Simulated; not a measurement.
**CdO: how the settings move a single-point run**

Aim: see which settings change the result for CdO, by how much, and at what cost. The cell is built on a prototype (zincblende) and needn't be the phase found in nature.

Program: an electronic-structure code. Level of theory: reference: DFT, PBEsol, plane waves, PAW. These are calculated values, not measurements.

1 further run of the same task is left out (it didn't finish).

### Step 1. The system as given

Symmetry: F-43m, No. 216, cubic system. Conventional cell: a = 5.071 Å, b = 5.071 Å, c = 5.071 Å, α = 90.00°, β = 90.00°, γ = 90.00°. Around Cd (site symmetry -43m) lie 4 O at 2.20 Å. Around O (site symmetry -43m) lie 4 Cd at 2.20 Å.

Structure file:

```
Cd O
1.0
     0.00000    2.53572    2.53572
     2.53572    0.00000    2.53572
     2.53572    2.53572    0.00000
Cd O
1 1
Direct
  0.00000 0.00000 0.00000
  0.25000 0.25000 0.25000
```

### Step 2. Baseline

input.yaml

```yaml
crystal:
  lattice:
    - [0.0, 2.5357177752, 2.5357177752]
    - [2.5357177752, 0.0, 2.5357177752]
    - [2.5357177752, 2.5357177752, 0.0]
  atoms:
    - { symbol: Cd, position: [0.0, 0.0, 0.0] }
    - { symbol: O, position: [0.25, 0.25, 0.25] }
kpoints:
  mp_grid: { grid: [6, 6, 6] }
hamiltonian:
  xc: pbesol
scf:
  occupations: { method: fermi_dirac, width: 0.02 }
  n_extra_bands: 4
output:
  forces: true
  stress: true
  eigenvalues: true
```

Launch:

```bash
$ dft run input.yaml --threads 4 --pin off --max-ram 3686MiB --backend cpu --events-out ev --progress --plain --runs-dir out
```

From the output:

```text
[...]
Basis set: ecut = 420 eV, 609 PW (Γ), exchange–correlation on 48×48×48 points (8 copies of the dense FFT grid, shifted against one another)
[...]
k-points: 16 of 216 (time reversal used)
[...]
SCF iter   1: F=—  HF=-8744.367563 eV  |F-HF|=—  |Δ(HF+E_count)|=         —  Δρ=1.48e-2  dr2=6.43e-2  ethr=1.77e-3  ⟨swp⟩=5.1  Hψ=1268  notcnv=0
preconditioner: auto → none  [insulator: Δε(μ)=1.114 eV  Ē_g=14.324 eV  σ=0.020 eV  W_gap=0.67  n_scr=14 (ndim 8)  ℏωp=27.6 eV  f_vac=0.133  D(μ)=0.31/eV (n_scr^D=0)  ε∞_Penn≈4.7]
SCF iter   2: F=—  HF=-8744.362377 eV  |F-HF|=—  |Δ(HF+E_count)|=   5.19e-3  Δρ=1.21e-2  dr2=4.19e-2  ethr=2.47e-4  ⟨swp⟩=2.0  Hψ=608  notcnv=0
[...]
SCF iter   5: F=—  HF=-8744.352437 eV  |F-HF|=—  |Δ(HF+E_count)|=   6.63e-6  Δρ=2.12e-5  dr2=7.59e-8  ethr=1.07e-7  ⟨swp⟩=2.2  Hψ=480  notcnv=0
SCF iter   6: F=-8744.352437 eV  HF=-8744.352437 eV  |F-HF|=2.95e-9  |Δ(HF+E_count)|=   7.67e-8  Δρ=4.07e-6  dr2=1.88e-9  ethr=2.92e-10  ⟨swp⟩=2.1  Hψ=916  notcnv=0
[...]
SCF converged after 6 iterations
Free energy (F): -8744.352437 eV
[...]
E sigma→0 (E₀):  -8744.352258 eV
[...]
Fermi energy:    8.729754 eV
[...]
  P = ⅓ Tr σ = -1.1762 GPa (-11.762 kbar)
[...]
```

Wall time 0.32 s (4 threads of Intel Xeon 6975P-C (Granite Rapids), shared host); peak memory 0.34 GiB.

### Step 3. Changed: dispersion d4

Edit input.yaml of step 2 so:

```diff
@@ -12,2 +12,3 @@
   xc: pbesol
+  dispersion: d4
 scf:
```

Launch:

```bash
$ dft run input.yaml --threads 4 --pin off --max-ram 3686MiB --backend cpu --events-out ev --progress --plain --runs-dir out
```

Standard output, cut to the lines that bear on the results:

```text
Warning: RAYON_NUM_THREADS=4 ignored (pool sized by the plan → 4); use --threads N
scf.n_extra_bands = 4 over 13 filled bands (N_el = 26.0): the run solves 17 bands
[...]
Pseudopotentials: kind: paw
Pseudopotential: Cd, paw, valence charge 20, recommended cutoff 420 eV (normal), Cd.paw
Pseudopotential: O, paw, valence charge 6, recommended cutoff 420 eV (normal), O.paw
Functional definition: PBEsol
[...]
Crystal: 2 atoms, lattice volume = 32.609 Å³
Basis set: ecut = 420 eV, 609 PW (Γ), exchange–correlation on 48×48×48 points (8 copies of the dense FFT grid, shifted against one another)
Bands: 17, of which v1, the nominal top of the filled ones, is band 13 counted from 1 (12 counted from 0)
Symmetry: 24 space group operations
Space group: F-43m (ITA 216), of the structure as read, at distance tolerance 3.2e-5 Å
k-points: 16 of 216 (time reversal used)
[...]
SCF iter   1: F=—  HF=-8744.658235 eV  |F-HF|=—  |Δ(HF+E_count)|=         —  Δρ=1.48e-2  dr2=6.43e-2  ethr=1.77e-3  ⟨swp⟩=5.1  Hψ=1268  notcnv=0
[...]
SCF iter   6: F=-8744.643109 eV  HF=-8744.643109 eV  |F-HF|=2.95e-9  |Δ(HF+E_count)|=   7.67e-8  Δρ=4.07e-6  dr2=1.88e-9  ethr=2.92e-10  ⟨swp⟩=2.1  Hψ=916  notcnv=0
[...]
SCF converged after 6 iterations
Free energy (F): -8744.643109 eV
[...]
E sigma→0 (E₀):  -8744.642930 eV
Entropy (-TS):   -0.000358 eV (-0.179 meV/atom)
Fermi energy:    8.729754 eV
[...]
--- Forces (eV/Å), atoms counted from 1 ---
  atom   1  Cd     0.00000000    -0.00000000     0.00000000
  atom   2  O      0.00000000    -0.00000000     0.00000000
[...]
--- Stress (GPa, compression-positive) ---
       -2.628455      -0.000000      -0.000000
       -0.000000      -2.628455       0.000000
       -0.000000       0.000000      -2.628455
  P = ⅓ Tr σ = -2.6285 GPa (-26.285 kbar)
--- Band table (eV; the first three rows and the last of 16) ---
  k-point 0: bands = ["-91.3024", "-52.4232", "-52.4232", "-52.4232", "-8.1136", "1.6845", "1.6845", "1.6845", "2.6248", "2.6248", "8.3317", "8.7158", "8.7158", "8.7158", "20.8838", "20.8838", "20.8838"]
[...]
```

Wall time 0.41 s (4 threads of Intel Xeon 6975P-C (Granite Rapids), shared host); peak memory 0.34 GiB.

The energy moves by -145.3 meV/atom, nearly all of it the dispersion term itself (-145.3 meV/atom); that offset belongs to the model and is no gain or loss of stability; the pressure goes from -1.2 to -2.6 GPa.

### Step 4. Changed: dispersion d3bj

Edit input.yaml of step 2 so:

```diff
@@ -12,2 +12,3 @@
   xc: pbesol
+  dispersion: d3bj
 scf:
```

Launch:

```bash
$ dft run input.yaml --threads 4 --pin off --max-ram 3686MiB --backend cpu --events-out ev --progress --plain --runs-dir out
```

Standard output, cut to the lines that bear on the results:

```text
Warning: RAYON_NUM_THREADS=4 ignored (pool sized by the plan → 4); use --threads N
scf.n_extra_bands = 4 over 13 filled bands (N_el = 26.0): the run solves 17 bands
[...]
[... 4 set-up lines as earlier in the session ...]
[...]
Crystal: 2 atoms, lattice volume = 32.609 Å³
Basis set: ecut = 420 eV, 609 PW (Γ), exchange–correlation on 48×48×48 points (8 copies of the dense FFT grid, shifted against one another)
Bands: 17, of which v1, the nominal top of the filled ones, is band 13 counted from 1 (12 counted from 0)
[... 2 set-up lines as earlier in the session ...]
k-points: 16 of 216 (time reversal used)
[...]
SCF iter   1: F=—  HF=-8744.768598 eV  |F-HF|=—  |Δ(HF+E_count)|=         —  Δρ=1.48e-2  dr2=6.43e-2  ethr=1.77e-3  ⟨swp⟩=5.1  Hψ=1268  notcnv=0
[...]
SCF iter   6: F=-8744.753472 eV  HF=-8744.753472 eV  |F-HF|=2.95e-9  |Δ(HF+E_count)|=   7.67e-8  Δρ=4.07e-6  dr2=1.88e-9  ethr=2.92e-10  ⟨swp⟩=2.1  Hψ=916  notcnv=0
[...]
SCF converged after 6 iterations
Free energy (F): -8744.753472 eV
[...]
E sigma→0 (E₀):  -8744.753293 eV
Entropy (-TS):   -0.000358 eV (-0.179 meV/atom)
Fermi energy:    8.729754 eV
[...]
--- Forces (eV/Å), atoms counted from 1 ---
  atom   1  Cd     0.00000000    -0.00000000     0.00000000
  atom   2  O      0.00000000    -0.00000000     0.00000000
[...]
--- Stress (GPa, compression-positive) ---
       -3.193792      -0.000000      -0.000000
       -0.000000      -3.193792       0.000000
       -0.000000       0.000000      -3.193792
  P = ⅓ Tr σ = -3.1938 GPa (-31.938 kbar)
--- Band table (eV; the first three rows and the last of 16) ---
  k-point 0: bands = ["-91.3024", "-52.4232", "-52.4232", "-52.4232", "-8.1136", "1.6845", "1.6845", "1.6845", "2.6248", "2.6248", "8.3317", "8.7158", "8.7158", "8.7158", "20.8838", "20.8838", "20.8838"]
[...]
```

Wall time 0.33 s (4 threads of Intel Xeon 6975P-C (Granite Rapids), shared host); peak memory 0.34 GiB.

The energy moves by -200.5 meV/atom, nearly all of it the dispersion term itself (-200.5 meV/atom); that offset belongs to the model and is no gain or loss of stability; the pressure goes from -1.2 to -3.2 GPa.

### Step 5. Changed: mp_grid.grid [8, 8, 1]

Edit input.yaml of step 2 so:

```diff
@@ -9,3 +9,3 @@
 kpoints:
-  mp_grid: { grid: [6, 6, 6] }
+  mp_grid: { grid: [8, 8, 1] }
 hamiltonian:
```

Launch:

```bash
$ dft run input.yaml --threads 4 --pin off --max-ram 3686MiB --backend cpu --events-out ev --progress --plain --runs-dir out
```

Standard output, cut to the lines that bear on the results:

```text
Warning: crystal.symmetry: narrowed to the stabiliser of the k-point mesh — unitary ops 24 → 4; excluded 20 operations that carry a point of the 8×8×1 mesh (shift [0, 0, 0]) off the mesh (the run samples exactly the mesh kpoints.mp_grid names, as under crystal.symmetry.detect: false, and [...]
Warning: RAYON_NUM_THREADS=4 ignored (pool sized by the plan → 4); use --threads N
scf.n_extra_bands = 4 over 13 filled bands (N_el = 26.0): the run solves 17 bands
[...]
[... 4 set-up lines as earlier in the session ...]
[...]
Crystal: 2 atoms, lattice volume = 32.609 Å³
Basis set: ecut = 420 eV, 609 PW (Γ), exchange–correlation on 48×48×48 points (8 copies of the dense FFT grid, shifted against one another)
Bands: 17, of which v1, the nominal top of the filled ones, is band 13 counted from 1 (12 counted from 0)
Symmetry: 4 space group operations
k-points: 21 of 64 (time reversal used)
[...]
SCF iter   1: F=—  HF=-8743.332800 eV  |F-HF|=—  |Δ(HF+E_count)|=         —  Δρ=3.73e-2  dr2=1.18e-1  ethr=1.77e-3  ⟨swp⟩=5.1  Hψ=1670  notcnv=0
[...]
SCF iter   7: F=-8743.302449 eV  HF=-8743.302449 eV  |F-HF|=7.99e-8  |Δ(HF+E_count)|=   1.36e-6  Δρ=1.80e-5  dr2=4.38e-8  ethr=3.85e-10  ⟨swp⟩=2.7  Hψ=1361  notcnv=0
[...]
SCF converged after 7 iterations
Free energy (F): -8743.302449 eV
[...]
E sigma→0 (E₀):  -8743.302096 eV
Entropy (-TS):   -0.000707 eV (-0.353 meV/atom)
Fermi energy:    9.033003 eV
[...]
--- Forces (eV/Å), atoms counted from 1 ---
  atom   1  Cd     0.00000000    -0.00000000    -1.82585925
  atom   2  O      0.00000000    -0.00000000     1.82569616
[...]
--- Stress (GPa, compression-positive) ---
        2.672096       2.915646      -0.000000
        2.915646       2.672096       0.000000
       -0.000000       0.000000       9.029621
  P = ⅓ Tr σ = 4.7913 GPa (47.913 kbar)
--- Band table (eV; the first three rows and the last of 21) ---
  k-point 0: bands = ["-91.3244", "-52.4599", "-52.4415", "-52.4385", "-7.8995", "1.6787", "1.6846", "1.7179", "2.5863", "2.6114", "8.3721", "8.8355", "8.8400", "9.0661", "20.8559", "20.8609", "20.9800"]
[...]
```

Wall time 0.4 s (4 threads of Intel Xeon 6975P-C (Granite Rapids), shared host); peak memory 0.36 GiB.

Changing the k-point mesh moves the energy by +525.0 meV/atom, and the pressure goes from -1.2 to 4.8 GPa, the mesh shows a spacing of 0.10 eV at the Fermi level, which on a coarse mesh need not be a gap and the largest force goes from 0.00 to 1.83 eV/Å. The energy is not variational in the mesh, so the sign tells nothing. A gap read on a mesh depends on which points the mesh holds, and a coarse mesh shifts the density too.

### Step 6. Changed: ecutwfc 200

Edit input.yaml of step 2 so:

```diff
@@ -19 +19,3 @@
   eigenvalues: true
+basis:
+  ecutwfc: 200
```

Launch:

```bash
$ dft run input.yaml --threads 4 --pin off --max-ram 3686MiB --backend cpu --events-out ev --progress --plain --runs-dir out
```

Standard output, cut to the lines that bear on the results:

```text
Warning: basis.ecutwfc = 200 eV is below the records' recommended 420 eV, and the density's cutoff is lower with it unless basis.ecutrho_ratio is high enough to keep the records' density cutoff: compare with a run at a higher cutoff
Warning: RAYON_NUM_THREADS=4 ignored (pool sized by the plan → 4); use --threads N
scf.n_extra_bands = 4 over 13 filled bands (N_el = 26.0): the run solves 17 bands
[...]
[... 4 set-up lines as earlier in the session ...]
[...]
Crystal: 2 atoms, lattice volume = 32.609 Å³
Basis set: ecut = 200 eV, 181 PW (Γ), exchange–correlation on 36×36×36 points (8 copies of the dense FFT grid, shifted against one another)
Bands: 17, of which v1, the nominal top of the filled ones, is band 13 counted from 1 (12 counted from 0)
[... 2 set-up lines as earlier in the session ...]
k-points: 16 of 216 (time reversal used)
[...]
SCF iter   1: F=—  HF=-8727.841360 eV  |F-HF|=—  |Δ(HF+E_count)|=         —  Δρ=1.82e-1  dr2=5.42e0  ethr=1.77e-3  ⟨swp⟩=4.1  Hψ=1131  notcnv=0
[...]
SCF iter   9: F=-8725.520990 eV  HF=-8725.520990 eV  |F-HF|=3.68e-9  |Δ(HF+E_count)|=   1.24e-7  Δρ=6.28e-6  dr2=7.54e-9  ethr=3.85e-10  ⟨swp⟩=2.5  Hψ=894  notcnv=0
[...]
SCF converged after 9 iterations
Free energy (F): -8725.520990 eV
[...]
E sigma→0 (E₀):  -8725.520798 eV
Entropy (-TS):   -0.000384 eV (-0.192 meV/atom)
Fermi energy:    9.773082 eV
[...]
--- Forces (eV/Å), atoms counted from 1 ---
  atom   1  Cd     0.00000000     0.00000000     0.00000000
  atom   2  O      0.00000000    -0.00000000     0.00000000
[...]
--- Stress (GPa, compression-positive) ---
        5.863645       0.000000      -0.000000
       -0.000000       5.863645       0.000000
       -0.000000       0.000000       5.863645
  P = ⅓ Tr σ = 5.8636 GPa (58.636 kbar)
--- Band table (eV; the first three rows and the last of 16) ---
  k-point 0: bands = ["-94.6061", "-55.0298", "-55.0298", "-55.0298", "-9.1303", "1.5277", "1.5277", "1.5277", "2.4099", "2.4099", "8.1395", "9.7599", "9.7599", "9.7599", "21.4786", "21.4786", "21.4786"]
[...]
```

Run time: 0.3 s. Hardware: 4 threads of Intel Xeon 6975P-C (Granite Rapids), shared host; peak memory 0.32 GiB.

Changing the cutoff moves the energy by +9.42 eV/atom, and the pressure goes from -1.2 to 5.9 GPa. The lower cutoff gives the higher energy: the smaller basis describes the state less well. The log warns that the cutoff is under what these potentials recommend, so the shift is basis error.

### Step 7. Variant: mixing.ndim 1

Edit input.yaml of step 2 so:

```diff
@@ -15,2 +15,4 @@
   n_extra_bands: 4
+  mixing: { ndim: 1 }
+  max_iter: 71
 output:
```

Launch:

```bash
$ dft run input.yaml --threads 4 --pin off --max-ram 3686MiB --backend cpu --events-out ev --progress --plain --runs-dir out
```

Standard output, cut to the lines that bear on the results:

```text
Warning: RAYON_NUM_THREADS=4 ignored (pool sized by the plan → 4); use --threads N
scf.n_extra_bands = 4 over 13 filled bands (N_el = 26.0): the run solves 17 bands
[...]
[... 4 set-up lines as earlier in the session ...]
[...]
Crystal: 2 atoms, lattice volume = 32.609 Å³
Basis set: ecut = 420 eV, 609 PW (Γ), exchange–correlation on 48×48×48 points (8 copies of the dense FFT grid, shifted against one another)
Bands: 17, of which v1, the nominal top of the filled ones, is band 13 counted from 1 (12 counted from 0)
[... 2 set-up lines as earlier in the session ...]
k-points: 16 of 216 (time reversal used)
[...]
SCF iter   1: F=—  HF=-8744.367563 eV  |F-HF|=—  |Δ(HF+E_count)|=         —  Δρ=1.48e-2  dr2=6.43e-2  ethr=1.77e-3  ⟨swp⟩=5.1  Hψ=1268  notcnv=0
[...]
SCF iter  18: F=-8744.352437 eV  HF=-8744.352437 eV  |F-HF|=8.52e-9  |Δ(HF+E_count)|=   8.32e-9  Δρ=3.93e-6  dr2=7.45e-9  ethr=5.46e-11  ⟨swp⟩=2.0  Hψ=708  notcnv=0
[...]
SCF converged after 18 iterations
Free energy (F): -8744.352437 eV
[...]
E sigma→0 (E₀):  -8744.352258 eV
Entropy (-TS):   -0.000358 eV (-0.179 meV/atom)
Fermi energy:    8.729828 eV
[...]
--- Forces (eV/Å), atoms counted from 1 ---
  atom   1  Cd     0.00000000    -0.00000000     0.00000000
  atom   2  O      0.00000000    -0.00000000     0.00000000
[...]
--- Stress (GPa, compression-positive) ---
       -1.176165      -0.000000      -0.000000
        0.000000      -1.176165       0.000000
       -0.000000       0.000000      -1.176165
  P = ⅓ Tr σ = -1.1762 GPa (-11.762 kbar)
--- Band table (eV; the first three rows and the last of 16) ---
  k-point 0: bands = ["-91.3023", "-52.4231", "-52.4231", "-52.4231", "-8.1135", "1.6846", "1.6846", "1.6846", "2.6249", "2.6249", "8.3318", "8.7159", "8.7159", "8.7159", "20.8839", "20.8839", "20.8839"]
[...]
```

Wall time 0.44 s (4 threads of Intel Xeon 6975P-C (Granite Rapids), shared host); peak memory 0.34 GiB.

With the changed mixing the energy agrees within 0.5 meV/atom. Cost: 18 SCF cycles against 6.

### Step 8. All runs together

```
                      run     ending                                     energy change  pressure (GPa)  gap (eV)  force (eV/Å)  cycles    time
                reference  converged                                                 0            -1.2      0.00          0.00       6  0.32 s
         1: dispersion d4  converged  -145.3 meV/atom (offset of the dispersion model)            -2.6      0.00          0.00       6  0.41 s
       2: dispersion d3bj  converged  -200.5 meV/atom (offset of the dispersion model)            -3.2      0.00          0.00       6  0.33 s
3: mp_grid.grid [8, 8, 1]  converged                                   +525.0 meV/atom             4.8      0.10          1.83       7   0.4 s
           4: ecutwfc 200  converged                                     +9.42 eV/atom             5.9      0.00          0.00       9   0.3 s
         5: mixing.ndim 1  converged                                      0.0 meV/atom            -1.2      0.00          0.00      18  0.44 s
```

Residual by cycle in the longest SCF loop of each run; runs are numbered as in the table. The quantity is the density residual dr2, in eV.

```
cycle  reference   run 1   run 2   run 3   run 4   run 5
    1     0.0643  0.0643  0.0643   0.118    5.42  0.0643
    3     2.4e-4  2.4e-4  2.4e-4  0.0122   0.135  4.8e-4
    4     2.8e-5  2.8e-5  2.8e-5  1.6e-4  0.0196  1.1e-4
    6     1.9e-9  1.9e-9  1.9e-9  1.3e-6  3.7e-5  2.3e-5
    7          -       -       -  4.4e-8  9.3e-7  1.1e-5
    9          -       -       -       -  7.5e-9  2.7e-6
   10          -       -       -       -       -  1.4e-6
   12          -       -       -       -       -  3.6e-7
   13          -       -       -       -       -  1.9e-7
   15          -       -       -       -       -  5.1e-8
   16          -       -       -       -       -  2.7e-8
   18          -       -       -       -       -  7.4e-9
```

**Reading.** Of the converged runs whose energies compare with the reference's, «ecutwfc 200» moves the energy most (+9.42 eV/atom). Semilocal functionals close small gaps, so the missing gap need not be the real solid's. Run 4 ran under the cutoff that the potentials recommend, as the log warns, so basis error is mixed into its values, and swamps them where the cutoff is far short.
